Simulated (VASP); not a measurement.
# ZrH (F-43m) in VASP: settings compared

One crystal, ZrH, is run at these levels: PBE, r2SCAN; tasks: relaxation of cell and atoms, single point.

Everything below comes from runs of VASP 6.6.1. Logs are shortened: lines on timing, memory, paths and dates and some standing lists are left out, and cuts for length are marked.

### Step 1. The crystal as given

The structure is cubic, space group F-43m (No. 216). Conventional cell: a = 4.770 Å, b = 4.770 Å, c = 4.770 Å, α = 90.00°, β = 90.00°, γ = 90.00°. Zr (site symmetry -43m) has 4 H at 2.07 Å as nearest neighbours. H (site symmetry -43m) is surrounded by 4 Zr at 2.07 Å.

The cell was built by a generator and needn't be a form met in nature.

### Step 2. Relaxation of cell and atoms, PBE

INCAR

```
SYSTEM = ZrH
PREC = Accurate
ENCUT = 520
EDIFF = 1E-6
ISMEAR = 0
SIGMA = 0.1
LREAL = .False.
LASPH = .True.
NELM = 120
ALGO = Normal
ISIF = 3
LWAVE = .False.
LCHARG = .False.
GGA = PE
IBRION = 2
NSW = 90
EDIFFG = -0.01
```

KPOINTS

```
regular mesh
0
Gamma
  16 16 16
  0 0 0
```

POSCAR

```
ZrH
1.0
    0.0000000000      2.3850000000      2.3850000000
    2.3850000000      0.0000000000      2.3850000000
    2.3850000000      2.3850000000      0.0000000000
Zr H
1 1
Direct
    0.2500000000      0.2500000000      0.2500000000
    0.5000000000      0.5000000000      0.5000000000
```

Potentials or basis: VASP PAW PBE potentials, release 64 (Zr_sv, H).

Command:

```bash
cat potpaw_PBE.64/Zr_sv/POTCAR potpaw_PBE.64/H/POTCAR > POTCAR
mpirun -np 1 vasp_std > vasp.out
```

OUTCAR:

```text
SYSTEM = ZrH
   PREC = Accurate
   ENCUT = 520
   EDIFF = 1E-6
   ISMEAR = 0
   LREAL = .False.
   LASPH = .True.
   NELM = 120
   ISIF = 3
   GGA = PE
   IBRION = 2
   NSW = 90
   EDIFFG = -0.01

 ion  position               nearest neighbor table
   1  0.250  0.250  0.250-   2 2.07   2 2.07   2 2.07   2 2.07
   2  0.500  0.500  0.500-   1 2.07   1 2.07   1 2.07   1 2.07

  LATTYP: Found a face centered cubic cell.
 ALAT       =     4.7700000000

  Lattice vectors:

 A1 = (   0.0000000000,   2.3850000000,   2.3850000000)
 A2 = (   2.3850000000,   0.0000000000,   2.3850000000)
 A3 = (   2.3850000000,   2.3850000000,   0.0000000000)

Analysis of symmetry for initial positions (statically):
=====================================================================
 Subroutine PRICEL returns:
 Original cell was already a primitive cell.

 Routine SETGRP: Setting up the symmetry group for a
 face centered cubic supercell.

 Subroutine GETGRP returns: Found 24 space group operations
 (whereof 24 operations were pure point group operations)
 out of a pool of 48 trial point group operations.

The static configuration has the point symmetry T_d .

Analysis of symmetry for dynamics (positions and initial velocities):
=====================================================================
 Subroutine PRICEL returns:
 Original cell was already a primitive cell.

 Routine SETGRP: Setting up the symmetry group for a
 face centered cubic supercell.

 Subroutine GETGRP returns: Found 24 space group operations
 (whereof 24 operations were pure point group operations)
 out of a pool of 48 trial point group operations.

The dynamic configuration has the point symmetry T_d .

 Subroutine INISYM returns: Found 24 space group operations
 (whereof 24 operations are pure point group operations),
 and found     1 'primitive' translations

----------------------------------------------------------------------------------------

                                     Primitive cell

  volume of cell :      27.1328

  direct lattice vectors                    reciprocal lattice vectors
     0.000000000  2.385000000  2.385000000    -0.209643606  0.209643606  0.209643606
     2.385000000  0.000000000  2.385000000     0.209643606 -0.209643606  0.209643606
     2.385000000  2.385000000  0.000000000     0.209643606  0.209643606 -0.209643606
[... 102 lines left out ...]
   IMIX   =      4    mixing-type and parameters
     AMIX     =   0.40;   BMIX     =  1.00
     AMIX_MAG =   1.60;   BMIX_MAG =  1.00
  volume/ion in A,a.u.               =      13.57        91.55
  Fermi-wavevector in a.u.,A,eV,Ry     =   1.281025  2.420786 22.327497  1.641025
  Thomas-Fermi vector in A             =   2.413419
   LORBIT       =      0    0 simple, 1 ext, 2 COOP (PROOUT), +10 PAW based schemes
   GGA     = PE    functional components
   LHFCALC =     F    Hartree Fock is set to
   AEXX    =    0.0000 exact exchange contribution
   IVDW    =     0    specifies the selected vdW correction
   LEPSILON=     F    determine dielectric tensor
   LRPA    =     F    only Hartree local field effects (RPA)
 conjugate gradient relaxation of ions
 non-spin polarized calculation
 Gauss-broadening in eV      SIGMA  =   0.10
  energy-cutoff  :      520.00
  volume of cell :       27.13
 maximum number of plane-waves:       748
 NGX is ok and might be reduce to    28
   NGX = 13   NGY = 13   NGZ = 13

--------------------------------------- Ionic step        1  -------------------------------------------

 number of electron      13.0000000 magnetization

 Free energy of the ion-electron system (eV)
  ---------------------------------------------------
  ext. energy  EPLUGINS =         0.00000000
  ---------------------------------------------------
  free energy    TOTEN  =       -12.57330135 eV

  energy without entropy =      -12.56549197  energy(sigma->0) =      -12.56939666

------------------------ aborting loop because EDIFF is reached ----------------------------------------

  FORCE on cell =-STRESS in cart. coord.  units (eV):
  Direction    XX          YY          ZZ          XY          YZ          ZX
  --------------------------------------------------------------------------------------
  -------------------------------------------------------------------------------------
  Total       -0.1591075     -0.1591075     -0.1591075      0.0000000      0.0000000      0.0000000
  in kB       -9.3952027     -9.3952027     -9.3952027      0.0000000      0.0000000      0.0000000
  external PRESSURE =      -9.3952027 kB  Pullay stress =       0.0000000 kB
[... 59 lines left out ...]
--------------------------------------- Ionic step        3  -------------------------------------------

 number of electron      13.0000000 magnetization

 Free energy of the ion-electron system (eV)
  ---------------------------------------------------
  ext. energy  EPLUGINS =         0.00000000
  ---------------------------------------------------
  free energy    TOTEN  =       -12.57402249 eV

  energy without entropy =      -12.56626471  energy(sigma->0) =      -12.57014360

 E-fermi :   7.7453     XC(G=0): -10.8893

 val. band max:        7.7422984055   @ k =   0.4375   0.1875   0.0000
 cond. band min:       7.7532520681   @ k =   0.4375   0.3125   0.0625
 fundamental gap:      0.0109536626
 Fermi energy:         7.7452917146

 k-point     1 :       0.0000    0.0000    0.0000
  band No.  band energies     occupation
      1     -41.1409      2.00000
      2     -18.8315      2.00000
      3     -18.8315      2.00000
      4     -18.8315      2.00000
      5      -0.1145      2.00000
      6       8.3239      0.00000
      7       8.3239      0.00000
      8       8.3239      0.00000
      9      10.6530      0.00000
     10      10.6530      0.00000
[... 287 lines left out ...]
 k-point    24 :      -0.0625    0.0625    0.0000
  band No.  band energies     occupation
      1     -41.1329      2.00000
      2     -18.8954      2.00000
      3     -18.8492      2.00000
      4     -18.8359      2.00000
      5       0.1114      2.00000
      6       7.7111      1.37116
      7       8.4519      0.00000
      8       8.4701      0.00000
      9      10.4212      0.00000
     10      10.6460      0.00000

 [... further k-points ...]

------------------------ aborting loop because EDIFF is reached ----------------------------------------

  FORCE on cell =-STRESS in cart. coord.  units (eV):
  Direction    XX          YY          ZZ          XY          YZ          ZX
  --------------------------------------------------------------------------------------
  -------------------------------------------------------------------------------------
  Total        0.0039838      0.0039838      0.0039838     -0.0000000     -0.0000000      0.0000000
  in kB        0.2373174      0.2373174      0.2373174     -0.0000000     -0.0000000      0.0000000
  external PRESSURE =       0.2373174 kB  Pullay stress =       0.0000000 kB
[... 17 lines left out ...]
  FREE ENERGIE OF THE ION-ELECTRON SYSTEM (eV)
  ---------------------------------------------------
  free  energy   TOTEN  =       -12.5740224901 eV

  energy  without entropy=      -12.5662647071  energy(sigma->0) =      -12.57014360

 reached required accuracy - stopping structural energy minimisation
```

CONTCAR:

```text
ZrH
   1.00000000000000
     0.0000000000000000    2.3780195217006437    2.3780195217006437
     2.3780195217006437    0.0000000000000000    2.3780195217006437
     2.3780195217006437    2.3780195217006437    0.0000000000000000
  Zr              H
     1     1
Direct
     0.2500000000000000    0.2500000000000000    0.2500000000000000
     0.5000000000000000    0.5000000000000000    0.5000000000000000

  0.00000000E+00  0.00000000E+00  0.00000000E+00
  0.00000000E+00  0.00000000E+00  0.00000000E+00
```

Wall time 45 s (1 thread of Intel Xeon 6975P-C (Granite Rapids), shared host); peak memory 0.19 GiB.

Results:

```
Free energy                            : -12.5740 eV
Relaxed volume                         : 13.45 Å³/atom
Relaxed cell                           : a = 3.363 Å, b = 3.363 Å, c = 3.363 Å, α = 60.00°, β = 60.00°, γ = 60.00°
Space group after relaxing (to 0.05 Å) : F-43m (No. 216)
Energy gained by relaxing              : 0.4 meV/atom
Ionic steps                            : 3
Pressure after relaxing                : 0.0 GPa
Band gap on the k mesh                 : none (metal or under the smearing width)
```

Step by step:
```
step  energy change (eV)  largest force (eV/Å)  pressure (GPa)  volume (Å³)
   1              0.0000                0.0000           -0.94        27.13
   2             -0.0006                0.0000            0.32        26.82
   3             -0.0007                0.0000            0.02        26.90
```

Final structure:
```xyz
2
Lattice="0.0000 2.3780 2.3780 2.3780 0.0000 2.3780 2.3780 2.3780 0.0000" Properties=species:S:1:pos:R:3 pbc="T T T"
Zr    1.1890    1.1890    1.1890
H     2.3780    2.3780    2.3780
```

Levels at points of the mesh, in eV from the Fermi level:
```
           k point  band 4  band 5  band 6  band 7  band 8  band 9
(0.00, 0.00, 0.00)  -26.58   -7.86    0.58    0.58    0.58    2.91
(0.50, 0.00, 0.00)  -26.66   -6.05   -0.42    0.58    0.58    4.32
(0.50, 0.50, 0.00)  -26.80   -5.48   -2.65    0.48    4.42    4.64
```

(Continued in part 2 of 2.)
